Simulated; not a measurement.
Relaxed sheet of MgIBr (a trial structure of the 1H type):

```xyz
3
Lattice="3.8961 0.0000 0.0000 -1.9481 3.3742 0.0000 0.0000 0.0000 32.0000" Properties=species:S:1:pos:R:3 pbc="T T F"
Mg    0.0000    0.0000   16.0886
Br    0.0000    2.2494   17.7107
I     0.0000    2.2494   14.2007
```

These are results of DFT PBE+D3(BJ), scalar-relativistic, plane waves, PAW, not measurements. Settings: cutoff 420 eV, Γ-centred mesh 9×9×1 on the computed 3-atom cell, Gaussian smearing of 0.02 eV; no spin polarisation. The sheet is isolated along c (Coulomb cut-off).

Atoms relax at each strain; stress is positive in compression. Unstrained: gap 2.70 eV, thickness 3.510 Å.

(1) Which strain in the plane gives ΔE (meV/cell) = 18.3, σxx (N/m) = -1.06, σyy (N/m) = -1.06?

Spin-orbit coupling is left out, which matters for the bands of heavy elements. An odd mesh misses points on the zone edge, so a gap read on it can be too wide.

## Answers

(1) Biaxial strain of +2 %. Stress that grows in proportion gives ΔE = ½σεA, with A = 13.15 Å² unstrained and both stresses added, so ε is about +2.1 %; negative stress means stretching. The gap is then 2.69 eV.

Wall times with 3 atoms in the input, where recorded: PBE+D3(BJ) cell relaxation, 19 s; PBE+D3(BJ) relaxation (5 runs), 35 to 40 s each. They ran on one thread (processor not recorded). Each time covers all that its run computed. The program was a development build.
